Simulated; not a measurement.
BIr under changes of volume

One of the cells (10.240 Å³/atom); the others are scaled copies at fixed shape and fractional positions:

```
CELL_PARAMETERS angstrom
2.73593 0.00000 0.00000
0.00000 2.73593 0.00000
0.00000 0.00000 2.73593
ATOMIC_POSITIONS crystal
B 0.50000 0.50000 0.50000
Ir 0.00000 0.00000 0.00000
```

The cell was built by a generator and needn't be a form met in nature.

| Item | Value |
| --- | --- |
| Program | unnamed code |
| Functional | B3LYP |
| Potentials or basis | built-in PAW |
| Cutoff | 420 eV (not typed: the program's choice for these potentials) |
| k mesh | 5 × 5 × 5 |
| Occupations | fermi-dirac, width 0.05 eV |
| Spin | no spin polarisation |

```csv
volume (Å³/atom),energy over the lowest point (meV/atom),pressure (GPa),gap on the mesh (eV)
9.625,?,?,?
9.830,35.85,21.4,1.76
10.035,13.95,12.9,1.77
10.240,2.36,5.3,1.77
10.444,0.00,-1.5,1.78
10.649,5.81,-7.6,1.78
10.854,19.05,-13.0,1.78
```

**Question.** What does the run at 9.625 Å³/atom give?

**Answer.** Energy over the lowest point 69.20 meV/atom; pressure 30.9 GPa; gap on the mesh 1.75 eV.

Worked out: A Birch-Murnaghan fit of order 3 (a polynomial in V^(-2/3)) to the other rows has its minimum at 10.40 Å³/atom with B0 = V·E''(V) = 335 GPa and B' = 4.6. It gives 69.28 meV/atom at 9.625 Å³/atom, against the run's 69.20, and -dE/dV = 31.0 GPa, against 30.9. A straight line through the other rows of the gap, of slope 0.203 eV per unit of ln V, extrapolates to 1.76 eV, against the run's 1.75.

Energies are extrapolated to zero smearing.

Caveats: all runs use coarse meshes; odd divisions of the mesh miss points on the zone boundary, where band edges often lie, so the gap on the mesh can be too wide; spin-orbit coupling is left out, which moves the levels of the heavy elements; the PAW data sets come from PBE, with cores solved anew for the run's functional, which leaves a small shift of forces and pressure; the thresholds are loose for stress.

A mesh can miss the band edges.

Run times: 7 timed runs behind this (B3LYP single point; inputs of 2 atoms) needed 7.1 to 7.5 s of wall time each (median 7.3 s), on 2 threads of Intel Xeon at 2.7 GHz. Launch command: `dft run input.yaml --threads 2 --pin off --max-ram 5632MiB --backend cpu --events-out ev --progress --plain --runs-dir out`. The hosts were shared, and the program was a development build.
